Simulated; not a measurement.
**A N vacancy in zincblende BN, 63 atoms, charge +2**

All numbers come from an electronic-structure code (PAW, plane waves, no spin–orbit coupling) at the single k point (¼, ¼, ¼) without its symmetry partners. The atoms were relaxed with PBEsol in a fixed cell; other functionals are single points on those atoms unless said otherwise. The valence top and gap of the host come from its small cell on a dense mesh, with the band extrema sought between the mesh points, lined up by the mean potential, PBEsol gap 4.30 eV, HSE06 gap 5.80 eV. The charge correction uses an assumed dielectric constant of 7.1.

Relaxed structure:

```
CELL_PARAMETERS angstrom
7.21159 0.00000 0.00000
0.00000 7.21159 0.00000
0.00000 0.00000 7.21159
ATOMIC_POSITIONS crystal
B 0.00014 0.00033 0.99955
B 0.00186 0.00204 0.49777
B 0.00186 0.49854 0.00126
B 0.00083 0.50101 0.50022
B 0.49837 0.00206 0.00127
B 0.50083 0.00099 0.50021
B 0.50085 0.50099 0.00021
B 0.48139 0.48150 0.48073
B 0.24991 0.25011 0.99942
B 0.24794 0.24811 0.49733
B 0.24826 0.75224 0.00136
B 0.24930 0.74946 0.50025
B 0.75208 0.24851 0.00130
B 0.74928 0.24944 0.50028
B 0.74943 0.74957 0.00029
B 0.76805 0.76817 0.48161
B 0.24991 0.00021 0.24933
B 0.24827 0.00213 0.75148
B 0.24796 0.49810 0.24733
B 0.24927 0.50104 0.74867
B 0.75207 0.00209 0.24772
B 0.74945 0.00107 0.74880
B 0.74927 0.50103 0.24867
B 0.76803 0.48241 0.76737
B 0.00003 0.25010 0.24931
B 0.00191 0.24849 0.75145
B 0.00192 0.75222 0.24771
B 0.00088 0.74955 0.74878
B 0.49795 0.24810 0.24732
B 0.50090 0.24944 0.74866
B 0.50088 0.74944 0.24866
B 0.48209 0.76836 0.76758
N 0.12533 0.12554 0.12477
N 0.12540 0.12558 0.62463
N 0.12539 0.62541 0.12479
N 0.12533 0.62554 0.62478
N 0.62523 0.12560 0.12481
N 0.62540 0.12552 0.62478
N 0.62539 0.62554 0.12473
N 0.37549 0.37568 0.12421
N 0.37704 0.37716 0.62461
N 0.37562 0.87529 0.12534
N 0.37684 0.87396 0.62450
N 0.87513 0.37582 0.12532
N 0.87385 0.37698 0.62457
N 0.87520 0.87537 0.12425
N 0.87398 0.87412 0.62487
N 0.37549 0.12496 0.37490
N 0.37562 0.12611 0.87452
N 0.37701 0.62538 0.37640
N 0.37682 0.62530 0.87322
N 0.87512 0.12611 0.37505
N 0.87520 0.12504 0.87459
N 0.87387 0.62532 0.37620
N 0.87397 0.62562 0.87331
N 0.12478 0.37570 0.37491
N 0.12592 0.37582 0.87453
N 0.12594 0.87530 0.37504
N 0.12484 0.87538 0.87460
N 0.62516 0.37715 0.37637
N 0.62522 0.37698 0.87323
N 0.62518 0.87399 0.37621
N 0.62552 0.87416 0.87337
```

Chemical potentials μ are those of reference phases of the elements at zero temperature by the same functional (the usual solids, diamond for C, grey Sn, and the molecules H2, N2, O2, F2, Cl2, Br2 and S8).

```
functional  E(defect) − E(host) − Σ nμ + q·E_VBM (eV)  monopole (eV)  alignment (eV)  formation energy at E_F = VBM (eV)  moment (μB)             wall time, shared host
    PBEsol                                       3.79           1.60           -0.78                                4.61          1.0  8.8 s on NVIDIA H100 (relaxation)
     HSE06                                       2.15           1.60           -0.75                                3.00          1.0                18 s on NVIDIA H100
```

How does the monopole term follow by hand for this cubic cell?

q²·α·e²/(4πε₀)/(2εL) with the Madelung constant α = 2.837 and e²/4πε₀ = 14.40 eV·Å: 4 × 2.837 × 14.40 / (2 × 7.1 × 7.212) = 1.60 eV.

HSE06 one-electron levels near the gap (the ten most localised at most), from the host's valence top, not corrected for the charge's images:

| level (eV) | spin | filling | atoms sharing it | element of the atom with most weight |
| --- | --- | --- | --- | --- |
| 1.03 | up | 1.00 | 12.2 | B |
| 2.80 | down | 0.00 | 10.9 | B |
| 5.49 | up | 0.00 | 6.0 | B |
| 5.86 | up | 0.00 | 6.0 | B |
| 5.87 | up | 0.00 | 6.0 | B |
| 6.04 | down | 0.00 | 7.2 | B |

All elements are taken at their own reference at once; growth conditions shift these energies, within the limits that competing phases set.

One k point and a cell of this size can leave errors of several tenths of an eV in such numbers.
